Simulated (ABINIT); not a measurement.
Crystal: Pt2W.

```
Pt W
1.0
     0.00000    3.03723    3.03723
     3.03723    0.00000    3.03723
     3.03723    3.03723    0.00000
Pt W
2 1
Direct
  0.25000 0.25000 0.25000
  0.75000 0.75000 0.75000
  0.00000 0.00000 0.00000
```

The cell was built by a generator and needn't be a form met in nature.

* Program: ABINIT 10.8.3 (patched build)
* Task: single point
* Functional: PBE
* Potentials or basis: JTH PAW PBE v2.0
* Cutoff: 435 eV
* k mesh: 8 × 8 × 8
* Occupations: fermi-dirac, width 0.05 eV
* Spin: no spin polarisation

On this cell: pressure 0.0 GPa; largest force zero by symmetry; band gap on the k mesh none (metal or under the smearing width).

The same run follows on a disturbed copy (atoms moved at random, drawn with an rms of 0.05 Å):

```
Pt W
1.0
     0.00000    3.03723    3.03723
     3.03723    0.00000    3.03723
     3.03723    3.03723    0.00000
Pt W
2 1
Direct
  0.25410 0.23470 0.25491
  0.75548 0.75436 0.74593
  0.99892 0.98708 0.01454
```

What does the disturbed cell give?

The energy (extrapolated to zero smearing) moves by +9.3 meV/atom; pressure 0.4 GPa; largest force 0.602 eV/Å; band gap on the k mesh none (metal or under the smearing width).

Forces on the atoms (eV/Å):
```
Pt   0.245  0.040  0.050
Pt   0.038  0.247 -0.498
W   -0.283 -0.287  0.448
```

Stress tensor (GPa, compression positive):
```
 0.42  2.30 -0.81
 2.30  0.38  0.97
-0.81  0.97  0.52
```

Caveats: the atomic spheres overlap (some runs).

Time and hardware: of two timed runs behind this (PBE single point; inputs of 3 atoms), the shorter took 48 s of wall time and the longer 7.4 min, on one thread of Arm Neoverse V1. Launch command: `abinit run.abi > log 2>&1`. The hosts were shared, so the times are rough.
